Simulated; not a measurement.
GaSb as a honeycomb monolayer, relaxed with r2SCAN. In-plane lattice: a = 4.326 Å, b = 4.326 Å, γ = 120.0°; thickness between the outer nuclei 0.65 Å. Ga has 3 Sb at 2.58 Å; Sb has 3 Ga at 2.58 Å.

The axes x, y and z are those of this cell:
```yaml
crystal:
  lattice:
    - [4.32610, 0.00000, 0.00000]
    - [-2.16305, 3.74651, 0.00000]
    - [0.00000, 0.00000, 24.60000]
  atoms:
    - { symbol: Ga, position: [0.33333, 0.66667, 0.32022] }
    - { symbol: Sb, position: [0.66667, 0.33333, 0.34645] }
```
Two periodic directions, a and b.

Unstrained: PBE gives an indirect gap of 0.918 eV, from K to Γ; the least direct gap is 0.976 eV at Γ. With r2SCAN the valence top lies at K and the conduction bottom at Γ, 1.322 eV higher; the smallest vertical gap, at Γ, is 1.379 eV. HSE06 gives an indirect gap of 1.599 eV, from K to Γ; the least direct gap is 1.728 eV at Γ. Meshes: PBE 12×12×1, r2SCAN 12×12×1, HSE06 6×6×1. Strains are changes of length per length, and xy shears are angles. After each strain the atoms were relaxed again with r2SCAN within the symmetry that the strain leaves, so tilts or polar shifts that break it weren't tested; points keep the names that they have in the unstrained zone. (Calculated; spin-unpolarised; the phase may be known or hypothetical.)

Q: Apply in-plane biaxial -2.0 %. How far does the gap move, against the unstrained cell?

A: PBE: the gap goes from 0.918 to 1.176 eV (+0.258 eV); the edges move from K → Γ to Γ → K. r2SCAN: the gap goes from 1.322 to 1.349 eV (+0.027 eV); the edges move from K → Γ to Γ → K. HSE06: the gap goes from 1.599 to 1.765 eV (+0.166 eV); the edges move from K → Γ to Γ → K. The r2SCAN energy rises by 12.7 meV an atom.

Q: Apply in-plane biaxial -0.5 %. How far does the gap move, against the unstrained cell?

A: PBE: the gap goes from 0.918 to 1.039 eV (+0.121 eV). r2SCAN: the gap goes from 1.322 to 1.454 eV (+0.132 eV). HSE06: the gap goes from 1.599 to 1.732 eV (+0.133 eV). The r2SCAN energy rises by 0.8 meV an atom.

Q: Estimate what uniaxial +2.5 % along y, other directions held does to the gap.

A: PBE: the gap goes from 0.918 to 0.624 eV (-0.294 eV); the edges go from K → Γ to Γ–K (0.99) → Γ. r2SCAN: the gap goes from 1.322 to 0.998 eV (-0.324 eV); the edges go from K → Γ to Γ–K (0.99) → Γ. HSE06: the gap goes from 1.599 to 1.270 eV (-0.329 eV); the edges go from K → Γ to Γ–K (0.99) → Γ. The r2SCAN energy rises by 6.7 meV an atom.

Q: Estimate what xy shear, engineering strain (angle) +1.5 % does to the gap.

A: PBE: the gap goes from 0.918 to 0.913 eV (-0.005 eV); the edges go from K → Γ to (1/3, 0.339, 0) → Γ. r2SCAN: the gap goes from 1.322 to 1.313 eV (-0.009 eV); it turns from indirect (K → Γ) to direct (Γ). HSE06: the gap goes from 1.599 to 1.594 eV (-0.005 eV); the edges go from K → Γ to (1/3, 0.339, 0) → Γ. The r2SCAN energy rises by 0.8 meV an atom.

Spin-orbit coupling is left out, which matters wherever the heavy atoms make up the band edges.

Where an edge lies off the special points, it is a point of the mesh or the k point where a search put PBE's edge or least direct gap, reused for the other functionals, whose own edges may lie a little apart.

The meshes of the hybrids are coarse, so their gaps aren't converged to the digits shown.

For some runs the program warns that the potential is rough where the density is thin, which bears on empty states near the vacuum.

Wall times with 2 atoms in the input: PBE single point (5 runs), 4.7 to 20 s each; r2SCAN single point (5 runs), 10 to 42 s each; HSE06 single point (5 runs), 92 s to 3.4 min each. They ran on 4 threads of Arm Neoverse V2. Launch command: `dft run input.yaml --threads 4 --pin off --max-ram 5529MiB --backend cpu --events-out ev --progress --plain --runs-dir out`. Each time covers all that its run computed. The hosts were shared, and the program was a development build.
